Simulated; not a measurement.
Li started on a Ga site and an As vacancy, 4.69 Å apart on the ideal sites in zincblende GaAs, 63 atoms, charge 0

Theory: DFT, PBEsol, PAW, plane waves.

Command:

```sh
dft run in.yaml --threads 8 --pin off --max-ram 118750MiB --runs-dir r --events-out ev --progress --plain --backend cuda --devices 0, --max-vram 170GiB
```

The input less its lattice and atoms (starting moments on atoms near the defect: 1 μB in all):

```yaml
crystal:
  symmetry: { detect: false }
kpoints:
  mp_grid: { grid: [1, 1, 1], shift: [0.25, 0.25, 0.25] }
hamiltonian:
  xc: pbesol
magnetization:
  spin_polarized: true
scf:
  occupations: { method: fermi_dirac, width: 0.01 }
relax:
  f_tol: 0.03
  max_steps: 80
  escape_saddle: false
  adjacent_minimum: "off"
output:
  forces: true
  eigenvalues: true
  populations: true
```

Start:

```xyz
63
Lattice="11.3200 0.0000 0.0000 0.0000 11.3200 0.0000 0.0000 0.0000 11.3200" Properties=species:S:1:pos:R:3 pbc="T T T"
Ga   11.2932    0.0209   11.3167
Ga    0.0183   11.3169    5.6314
Ga    0.0141    5.6955    0.0173
Ga    0.0063    5.6692    5.6771
Ga    5.6414    0.0031    0.0070
Ga    5.6223   11.2930    5.6467
Ga    5.6708    5.6510    0.0083
Ga    2.8316    2.8232    0.0040
Ga    2.8177    2.8125    5.6440
Ga    2.8317    8.4704   11.3117
Ga    2.8395    8.5006    5.6435
Ga    8.5092    2.8426   11.3140
Ga    8.4728    2.8435    5.6512
Ga    8.4715    8.4935   11.3188
Ga    8.4695    8.5013    5.6893
Ga    2.8383   11.3055    2.8036
Ga    2.8549    0.0262    8.5049
Ga    2.8698    5.6786    2.8305
Ga    2.8176    5.6718    8.4721
Ga    8.4987   11.3047    2.8453
Ga    8.4597   11.3123    8.4819
Ga    8.4826    5.6481    2.8086
Ga    8.5274    5.6776    8.4880
Ga   11.3093    2.8380    2.8087
Ga   11.3140    2.8372    8.5057
Ga   11.2888    8.4855    2.8032
Ga   11.2938    8.5062    8.4797
Ga    5.6576    2.8397    2.8451
Ga    5.6891    2.8434    8.4393
Ga    5.6768    8.4846    2.8030
Ga    5.6603    8.4915    8.4894
Li    5.6582    5.6718    5.6705
As    1.4192    1.4301    1.4172
As    1.3993    1.4544    7.0560
As    1.4152    7.0791    1.4294
As    7.1092    1.4171    1.4166
As    7.0383    1.3884    7.0577
As    7.0735    7.1014    1.4405
As    7.0777    7.0524    7.0651
As    4.2294    4.2770    1.3993
As    4.2572    4.1957    7.0578
As    4.2226    9.9256    1.4457
As    4.2602    9.9357    7.0722
As    9.8906    4.2493    1.4297
As    9.8701    4.2380    7.0737
As    9.9003    9.9053    1.4234
As    9.8888    9.9343    7.0732
As    4.2655    1.3953    4.2620
As    4.2623    1.4103    9.9371
As    4.2637    7.0754    4.2311
As    4.2550    7.0794    9.8925
As    9.9276    1.4615    4.2502
As    9.9091    1.4416    9.9075
As    9.8995    7.0517    4.2899
As    9.8854    7.0893    9.9149
As    1.4050    4.2427    4.2364
As    1.3836    4.1971    9.8788
As    1.3773    9.9403    4.2244
As    1.4176    9.8777    9.9379
As    7.0962    4.2657    4.2605
As    7.0866    4.2340    9.8691
As    7.0806    9.9194    4.2621
As    7.0861    9.8886    9.9165
```

Steps:

```csv
step,energy less the first (eV),largest force component (eV/Å)
start,0.000,0.726
1,-0.569,0.208
2,-0.649,0.180
3,-0.728,0.175
4,-0.775,0.098
5,-0.799,0.165
6,-0.824,0.173
7,-0.846,0.048
8,-0.848,0.052
9,-0.850,0.022
```

A structure on the way, about -0.65 eV from the start:

```
Ga Li As
1.0
    11.32000    0.00000    0.00000
     0.00000   11.32000    0.00000
     0.00000    0.00000   11.32000
Ga Li As
31 1 31
Direct
  0.00016 0.00064 0.99955
  0.00019 0.00038 0.50135
  0.00013 0.50263 0.00069
  0.99236 0.49304 0.49257
  0.50128 0.00071 0.99949
  0.49927 0.00055 0.49970
  0.49936 0.49985 0.00003
  0.25194 0.25352 0.00060
  0.25135 0.25040 0.50550
  0.25088 0.75102 0.99852
  0.24886 0.74883 0.49865
  0.74925 0.25049 0.00005
  0.75064 0.25128 0.49477
  0.75011 0.75027 0.99808
  0.74523 0.74813 0.50651
  0.25215 0.00019 0.25147
  0.25119 0.00056 0.75043
  0.25342 0.50721 0.25160
  0.24540 0.50501 0.74413
  0.74920 0.00019 0.25050
  0.75141 0.99793 0.74995
  0.74890 0.49548 0.25207
  0.74653 0.50701 0.74788
  0.99953 0.25195 0.25161
  0.00086 0.25105 0.75148
  0.00012 0.75148 0.24900
  0.00784 0.74295 0.74277
  0.50570 0.25187 0.25231
  0.49696 0.25437 0.74978
  0.49502 0.75005 0.25301
  0.50519 0.74712 0.74661
  0.49673 0.49721 0.49691
  0.12559 0.12638 0.12580
  0.12395 0.12383 0.62671
  0.12489 0.62608 0.12420
  0.62480 0.12434 0.12452
  0.62585 0.12690 0.62540
  0.62468 0.62528 0.12725
  0.61851 0.61845 0.61925
  0.37592 0.37620 0.12822
  0.37186 0.37898 0.62513
  0.37506 0.87614 0.12380
  0.37431 0.87312 0.62601
  0.87610 0.37518 0.12400
  0.87354 0.37538 0.62852
  0.87420 0.87504 0.12418
  0.87852 0.87133 0.62383
  0.37511 0.12746 0.37551
  0.37481 0.12560 0.87603
  0.37519 0.62394 0.38146
  0.37394 0.62545 0.87212
  0.87677 0.12312 0.37495
  0.87438 0.12501 0.87457
  0.87307 0.62863 0.37513
  0.87830 0.62497 0.87211
  0.13029 0.37629 0.37549
  0.12446 0.37887 0.87450
  0.12306 0.87514 0.37681
  0.12453 0.87341 0.87248
  0.62443 0.37605 0.37846
  0.62559 0.37658 0.87435
  0.62469 0.87390 0.37571
  0.62390 0.87478 0.87427
```

End:

```
Ga Li As
1.0
    11.32000    0.00000    0.00000
     0.00000   11.32000    0.00000
     0.00000    0.00000   11.32000
Ga Li As
31 1 31
Direct
  0.99988 0.99860 0.99793
  0.99880 0.99618 0.50550
  0.99510 0.49733 0.00316
  0.97411 0.47446 0.47469
  0.50236 0.00046 0.99868
  0.50278 0.00409 0.50013
  0.49741 0.50008 0.99851
  0.25249 0.25489 0.00011
  0.25186 0.25474 0.50797
  0.25429 0.75537 0.00083
  0.27232 0.77177 0.47694
  0.74825 0.24987 0.99871
  0.74884 0.24867 0.49477
  0.75171 0.75010 0.99830
  0.74882 0.74993 0.51045
  0.25300 0.00583 0.25065
  0.24922 0.00159 0.75143
  0.25095 0.50973 0.24862
  0.22048 0.53016 0.74845
  0.74981 0.99995 0.25058
  0.75598 0.99383 0.74920
  0.74430 0.49527 0.25040
  0.74666 0.50969 0.74888
  0.99938 0.24617 0.25029
  0.00244 0.25060 0.75142
  0.00156 0.74828 0.24708
  0.03116 0.71937 0.74552
  0.50615 0.25283 0.25203
  0.49317 0.25948 0.74924
  0.49998 0.75011 0.25308
  0.50576 0.74523 0.74756
  0.49293 0.49069 0.50327
  0.12543 0.12576 0.12215
  0.12389 0.12431 0.62533
  0.12416 0.62569 0.12010
  0.62488 0.12415 0.12449
  0.62612 0.12747 0.62808
  0.62413 0.62492 0.12410
  0.61837 0.61832 0.61801
  0.37571 0.37704 0.12853
  0.35451 0.38950 0.63770
  0.37773 0.87832 0.12778
  0.37857 0.87783 0.62855
  0.87284 0.37136 0.12779
  0.87091 0.37321 0.62977
  0.87481 0.87464 0.12516
  0.88959 0.86027 0.63161
  0.37598 0.13061 0.37798
  0.37502 0.12626 0.87570
  0.37952 0.62057 0.37947
  0.37241 0.62708 0.87327
  0.87682 0.12034 0.37779
  0.87481 0.12463 0.87406
  0.86957 0.62819 0.37253
  0.87940 0.62419 0.87468
  0.12943 0.37355 0.37128
  0.12338 0.37887 0.87631
  0.12177 0.87851 0.37247
  0.12515 0.87199 0.87299
  0.62306 0.37620 0.38080
  0.62519 0.37760 0.87356
  0.62719 0.87450 0.37806
  0.62516 0.87403 0.87385
```

Self-consistency was reached.

Time: 12 s of wall time on one NVIDIA GB200 with 8 processor threads, on a host shared with other runs; peak host memory 2.2 GiB.

(1) How much energy did the relaxation gain, and which atom moved most?

The moment started at 1 μB and ended at 1.0 μB; no other spin state is shown. The one k point has no symmetry partners, which can distort the end along one axis.

## Answers

(1) 0.85 eV in 9 steps, from a start with small random displacements; atom 27 (Ga) moved 0.53 Å, the median atom 0.07 Å (drift of the whole cell removed).
